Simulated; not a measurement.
Method: DFT PBE, scalar-relativistic, plane waves, PAW. Settings: cutoff 420 eV, Γ-centred meshes spaced at most about 0.3 Å⁻¹, and about 0.25 Å⁻¹ or finer for metals (2π included), Gaussian smearing. No spin polarisation.

Each guess is relaxed in cell and atoms at zero pressure, on a coarse mesh first where it starts far from rest and then on a converged one. The steps can't lower the symmetry of the start, but it can rise. Energies are static (0 K, no zero-point motion).

Two unrelaxed guesses for Zn4SiN:

A.

```cif
data_structure
_symmetry_space_group_name_H-M 'P6/mmm'
_symmetry_Int_Tables_number 191
_cell_length_a 3.3747
_cell_length_b 3.3747
_cell_length_c 7.3594
_cell_angle_alpha 90.000
_cell_angle_beta 90.000
_cell_angle_gamma 120.000
_cell_volume 72.58
loop_
_atom_site_label
_atom_site_type_symbol
_atom_site_symmetry_multiplicity
_atom_site_Wyckoff_symbol
_atom_site_fract_x
_atom_site_fract_y
_atom_site_fract_z
_atom_site_occupancy
Zn1 Zn 4 h 0.33333 0.66667 0.74692 1
Si1 Si 1 b 0.00000 0.00000 0.50000 1
N1 N 1 a 0.00000 0.00000 0.00000 1
```

B.

```cif
data_structure
_symmetry_space_group_name_H-M 'P4/mmm'
_symmetry_Int_Tables_number 123
_cell_length_a 4.0203
_cell_length_b 4.0203
_cell_length_c 5.6977
_cell_angle_alpha 90.000
_cell_angle_beta 90.000
_cell_angle_gamma 90.000
_cell_volume 92.09
loop_
_atom_site_label
_atom_site_type_symbol
_atom_site_symmetry_multiplicity
_atom_site_Wyckoff_symbol
_atom_site_fract_x
_atom_site_fract_y
_atom_site_fract_z
_atom_site_occupancy
Zn1 Zn 4 i 0.50000 0.00000 0.75658 1
Si1 Si 1 d 0.50000 0.50000 0.50000 1
N1 N 1 a 0.00000 0.00000 0.00000 1
```

Question: Which guess leads to the lower structure, and by how much?

Answer: B ends lower, by 0.47 eV/atom. A: P6/mmm at 12.1 Å³/atom → P6/mmm at 14.5 Å³/atom; B: P4/mmm at 15.3 Å³/atom → P4/mmm at 14.9 Å³/atom. Counting Si or Zn atoms around N (for each partner element, those within 1.25 times its shortest distance or 1.15 times the sum of covalent radii, where it is the nearest in units of that sum or under 1.3; the shortest distance is added where it is long for a bond), the end of A has N 2 from 2.6 Å and the end of B has N 8 from 2.4 Å. End of A. Conventional cell: a = 4.399 Å, c = 5.180 Å. Zn has 5 Zn at 2.54–2.63 Å, 3 N at 2.84 Å and 3 Si at 2.86 Å; Si has 2 N at 2.59 Å and 12 Zn at 2.86 Å; around N lie 2 Si at 2.59 Å and 12 Zn at 2.84 Å (long contacts). End of B. Conventional cell: a = 3.987 Å, c = 5.609 Å. Zn is surrounded by 2 N at 2.38 Å, 2 Si at 2.50 Å, 1 Zn at 2.60 Å, 4 Zn at 2.82 Å and 1 Zn at 3.01 Å; Si has 8 Zn at 2.50 Å; N is surrounded by 8 Zn at 2.38 Å.

Ends held by symmetry can be saddle points. Even the lowest of the cells shown lies +0.37 eV/atom against the elements. Some candidate types were left out of the draw beforehand, so a known form may be missing.
